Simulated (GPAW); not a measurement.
Crystal: CeN.

```xyz
2
Lattice="0.0000 2.5055 2.5055 2.5055 0.0000 2.5055 2.5055 2.5055 0.0000" Properties=species:S:1:pos:R:3 pbc="T T T"
Ce    2.5055    2.5055    2.5055
N     0.0000    0.0000    0.0000
```

The cell was built by a generator and isn't the measured one.

Base run:

- Program: GPAW 26.7.0
- Functional: LDA
- Potentials or basis: the program's PAW data sets (release 1.2.1) made for this functional
- Cutoff: 600 eV
- Basis: pw
- k mesh: 7 × 7 × 7
- Occupations: gaussian, width 0.05 eV
- Spin: no spin polarisation
- Hubbard terms: Ce f U = 8 eV

Its results: band gap on the k mesh none (metal or under the smearing width); pressure -13.4 GPa.

Problem. After a change of settings the same cell gave: band gap on the k mesh none (metal or under the smearing width); pressure -11.4 GPa; net moment 0.02 μB per cell. Which change was it?
A. spin from no spin polarisation to collinear spin, ferromagnetic start; start of the occupation matrix from atoms to random
B. spin from no spin polarisation to collinear spin, ferromagnetic start
C. spin from no spin polarisation to collinear spin, random start
D. spin from no spin polarisation to collinear spin, random start; hubbard terms from Ce f U = 8 eV to Ce f U = 4 eV

Solution. D.

Caveats: the cutoff is short for stress and forces, so pressures can be off by a GPa or more; one-centre terms of the f shell are cut off; U without spin polarisation on a metal has little footing (some runs); the magnetic or orbital state may not be the lowest (some runs); spin-orbit coupling is left out, which moves the levels of the heavy elements (some runs).

Run times: 7 timed runs behind this (inputs of 2 atoms) needed 13 s to 17 min of wall time each (median 62 s), on one thread of Intel Xeon 6975P-C (Granite Rapids) or Intel Xeon Platinum 8488C (Sapphire Rapids). The hosts were shared, so the times are rough.
